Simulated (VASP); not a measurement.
Input of a VASP 6.6.1 run:

Contents of INCAR:

```
SYSTEM = Ga
  PREC = Accurate
  ENCUT = 520
  EDIFF = 1E-8
  ISMEAR = -1
  SIGMA = 0.03
  LREAL = .False.
  LASPH = .True.
  NELM = 100
  ALGO = Normal
  ISIF = 2
  LWAVE = .False.
  LCHARG = .False.
  GGA = PE
  LEFG = .True.
  NBANDS = 12
```

KPOINTS

```
regular mesh
0
Gamma
  8 8 8
  0 0 0
```

The input POSCAR:

```
Ga
1.0
   -1.6879774911      1.6879774911      1.6879774911
    1.6879774911     -1.6879774911      1.6879774911
    1.6879774911      1.6879774911     -1.6879774911
Ga
1
Direct
    0.0000000000      0.0000000000      0.0000000000
```

Potentials or basis: VASP PAW PBE potentials, release 64 (Ga_d).

Launch:

```console
$ cat potpaw_PBE.64/Ga_d/POTCAR > POTCAR
$ mpirun -np 1 vasp_std > vasp.out
```

(1) Predict the band gap on the k mesh.

(2) What does it give for the pressure?

Answers

(1) none (metal or under the smearing width).

(2) 0.2 GPa.

Time and hardware: the VASP run behind this took 4.3 s of wall time on one MPI rank of Intel Xeon 6975P-C (Granite Rapids). The host was shared, so the time is rough.
